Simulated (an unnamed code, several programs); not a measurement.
Cs3Sb in the BiF3-type structure, relaxed with PBE in the unnamed code (plane waves, PAW): space group Fm-3m (No. 225), cubic; a = 9.334 Å in the conventional setting, 50.82 Å³ an atom. Around Cs lie 4 Cs at 4.04 Å and 4 Sb at 4.04 Å; around Cs lie 8 Cs at 4.04 Å; around Sb lie 8 Cs at 4.04 Å. The cell was then scaled with its shape and fractional coordinates held. Simulation only: spin-unpolarised, and no claim that this is the phase found in nature.

```csv
V (Å³/atom),E (meV/atom)
47.771,6.42
49.295,1.57
50.820,0.00
53.869,4.74
```

Problem. Pass a cubic E = c₀ + c₁u + c₂u² + c₃u³, with u = V − 50.439 Å³, through these points.

Solution. c₀ = 0.11, c₁ = -0.528, c₂ = 0.627, c₃ = -0.0231 (meV and Å³).

Problem. Where is the minimum, and what bulk modulus follows?

Solution. dE/du = 0 at u = +0.431, so V₀ = 50.87 Å³. B = V₀ d²E/dV² = 50.87 × (2c₂ + 6c₃u) = 50.87 × 1.193 = 61 meV/Å³, and 1 meV/Å³ is 0.16022 GPa: 10 GPa. A third-order Birch-Murnaghan fit to all five points gives 50.88 Å³ and 10 GPa.

Problem. Predict the energy and the pressure at the withheld volume, 52.344 Å³.

Solution. With u = +1.905: E ≈ 1.22 meV and P = −dE/dV ≈ -0.26 GPa. The run gives 1.20 meV and, from its stress, -0.26 GPa.

Time and hardware: 5 of the runs behind this (PBE single point; inputs of 4 atoms) took 1.8 to 2 s of wall time each (median 1.9 s), on 2 threads of Arm Neoverse V1. Launch command: `dft run input.yaml --threads 2 --pin off --max-ram 2764MiB --backend cpu --events-out ev --progress --plain --runs-dir out`. The hosts were shared with other jobs. The unnamed code was a development build.
